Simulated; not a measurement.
Theory: DFT PBE, scalar-relativistic, plane waves, PAW. All cells share a 420 eV cutoff and Γ-centred k meshes spaced at most about 0.3 Å⁻¹ (about 0.25 or finer for metals, 2π included). No spin polarisation.

All energies are static (0 K, no zero-point motion).

Two forms of Te4W were relaxed alike.

A.

```xyz
10
Lattice="6.5173 0.0000 0.0000 -0.0010 6.8783 0.0000 -0.2713 -0.9116 6.8664" Properties=species:S:1:pos:R:3 pbc="T T T"
Te    4.2941    2.5404    5.9534
Te    4.3635   -0.0078    1.0154
Te    0.8572   -0.0188    2.1822
Te    1.9509    3.4262    0.9130
Te    5.6768    3.4073    1.9857
Te    0.5683    2.5594    4.8807
Te    5.3879    5.9855    4.6842
Te    1.8816    5.9745    5.8510
W     6.5161    1.4633    0.0034
W    -0.2710    4.5034    6.8630
```

B.

```xyz
5
Lattice="-1.6478 4.0757 5.5789 1.6478 -4.0757 5.5789 1.6478 4.0757 -5.5789" Properties=species:S:1:pos:R:3 pbc="T T T"
Te    0.0000    2.1296    5.5789
Te    1.6478    1.9461    0.0000
Te    1.6478    0.0000    2.8089
Te    0.0000    4.0757    2.7700
W     0.0000    4.0757    0.0000
```

Question: Which is lower in energy, and by how much?

Answer: A is lower, by 184 meV/atom. A has space group P-1 (No. 2), 30.8 Å³/atom and no gap on its mesh; B has space group Immm (No. 71), 30.0 Å³/atom and no gap. Counting Te atoms around W (those within 1.25 times the shortest such distance or 1.15 times the sum of covalent radii), A has W 8 and B has W 6. A holds Te–Te units of three or more atoms (shortest 2.99 Å); in B the shortest Te–Te distance is 3.30 Å, near bonding range too. Origin: A, invented, then shaken at random and relaxed again; B, invented.

These runs have no spin–orbit coupling, which can matter for Te and W. Cells relaxed within their symmetry can be saddle points.
